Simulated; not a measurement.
# Mg7O8, 15 atoms: a single-point run on a GPU

Wanted: a converged self-consistent solution for Mg7O8 in a cell of 15 atoms; the run's time is noted too.

Computed with a development build (DFT, PBE, PAW hard, scalar-relativistic, unless a step's input says otherwise).

## (1) Starting point

Symmetry: Fm-3m, No. 225, cubic system. The conventional cell has a = 8.424 Å, b = 8.424 Å, c = 8.424 Å, α = 90.00°, β = 90.00°, γ = 90.00°. O (site symmetry -43m) has 6 Mg at 2.11 Å as nearest neighbours. Around Mg (site symmetry mmm) lie 6 O at 2.11 Å. O (site symmetry 4mm) is surrounded by 5 Mg at 2.11 Å. Mg (site symmetry m-3m) is surrounded by 6 O at 2.11 Å.

Coordinates:

```
CELL_PARAMETERS angstrom
0.00000 4.21200 4.21200
4.21200 0.00000 4.21200
4.21200 4.21200 0.00000
ATOMIC_POSITIONS crystal
O 0.25000 0.25000 0.25000
Mg 0.00000 0.00000 0.50000
O 0.25000 0.25000 0.75000
Mg 0.00000 0.50000 0.00000
O 0.25000 0.75000 0.25000
Mg 0.00000 0.50000 0.50000
O 0.25000 0.75000 0.75000
Mg 0.50000 0.00000 0.00000
O 0.75000 0.25000 0.25000
Mg 0.50000 0.00000 0.50000
O 0.75000 0.25000 0.75000
Mg 0.50000 0.50000 0.00000
O 0.75000 0.75000 0.25000
Mg 0.50000 0.50000 0.50000
O 0.75000 0.75000 0.75000
```

## (2) The run

input.yaml

```yaml
crystal:
  lattice:
    - [0.0, 4.212, 4.212]
    - [4.212, 0.0, 4.212]
    - [4.212, 4.212, 0.0]
  atoms:
    - { symbol: O, position: [0.25, 0.25, 0.25] }
    - { symbol: Mg, position: [0.0, 0.0, 0.5] }
    - { symbol: O, position: [0.25, 0.25, 0.75], spin: 0.333 }
    - { symbol: Mg, position: [0.0, 0.5, 0.0] }
    - { symbol: O, position: [0.25, 0.75, 0.25], spin: 0.333 }
    - { symbol: Mg, position: [0.0, 0.5, 0.5] }
    - { symbol: O, position: [0.25, 0.75, 0.75], spin: 0.333 }
    - { symbol: Mg, position: [0.5, 0.0, 0.0] }
    - { symbol: O, position: [0.75, 0.25, 0.25], spin: 0.333 }
    - { symbol: Mg, position: [0.5, 0.0, 0.5] }
    - { symbol: O, position: [0.75, 0.25, 0.75], spin: 0.333 }
    - { symbol: Mg, position: [0.5, 0.5, 0.0] }
    - { symbol: O, position: [0.75, 0.75, 0.25], spin: 0.333 }
    - { symbol: Mg, position: [0.5, 0.5, 0.5] }
    - { symbol: O, position: [0.75, 0.75, 0.75] }
kpoints:
  mp_grid: { grid: [1, 1, 1], shift: [0, 0, 0] }
hamiltonian:
  xc: pbe
  pseudopotentials: { kind: paw }
magnetization:
  spin_polarized: true
scf:
  occupations: { method: fermi_dirac, width: "0.01 eV" }
  lower_state_search: full
output:
  dos: {}
```

On the command line:

```console
dft run input.yaml --threads 8 --max-ram=40GiB --events-out ev
```

The file ev holds the program's event stream: a line an event, wall_s in seconds from launch. Shown abridged and rounded, without the events on hardware, phases and memory, routine notices, empty fields, tables of k points and occupations, and bookkeeping fields. The stream was stored slimmed: long arrays are kept only as their count, sum of squares and largest size, and of events that repeat many times not all were kept.

ev, cut to the lines that bear on the results:

```text
{"event":"step_started","wall_s":0.021,"data":{"kind":"scf"}}
{"event":"scf_started","wall_s":0.246,"data":{"index":0,"role":"production"}}
[...]
{"event":"scf_started","wall_s":4.384,"data":{"index":1,"role":"production"}}
[...]
{"event":"finished","wall_s":5.075,"data":{"n_iterations":10,"converged":true,"free_energy_ev":-18015.428147,"memory":{"peak_rss_gib":1.463562}}}
{"event":"device_alloc_peak","wall_s":5.101,"data":{"alloc_peak_gib":[2.291145]}}
{"event":"step_finished","wall_s":5.101,"data":{"kind":"scf"}}
```

Run time: 5.8 s. Hardware: 1 × NVIDIA GB300 with 8 threads of Arm Neoverse V2 (Grace), shared host; peak host memory 1.5 GiB. Peak allocation on the GPU: 2.3 GiB.

## (3) Derived from the events

Residual in the first SCF:

pass, log10 dr2 and a bar:
```
        1        0.9 ##############################
        2        0.7 #############################
        3        0.1 ###########################
        4       -0.5 #########################
        5       -0.9 #######################
        6       -2.4 ##################
        7       -4.0 ############
        8       -4.9 #########
        9       -5.4 #######
       10       -7.3
```

The clock, by part of the run:

```csv
stage,seconds,share (%)
start-up,0.25,5
first SCF,1,20
all after it,3.8,75
```

## (4) What came out

| quantity | value |
| --- | --- |
| time per pass of the first SCF | 0.1 s |
| free energy | -18015.4281 eV (-1201.0285 eV/atom) |
| electrons solved for | 118 |
| SCF passes in all | 19 |
| total and absolute magnetisation | 2.00, 2.11 μB |
| site moments | O +0.09 to +0.28, Mg -0.00 to +0.00 μB |
| wall time | 5.8 s (1 × NVIDIA GB300 with 8 threads of Arm Neoverse V2 (Grace), shared host) |

What this shows: The largest share of the engine's clock (75 %) was the work after the first SCF. The moments add up almost wholly; this is the state that this run reached, after the program's own search of nearby states. With sampling this coarse (it equals a supercell 5 Å thick at its thinnest) the numbers aren't converged for the crystal.
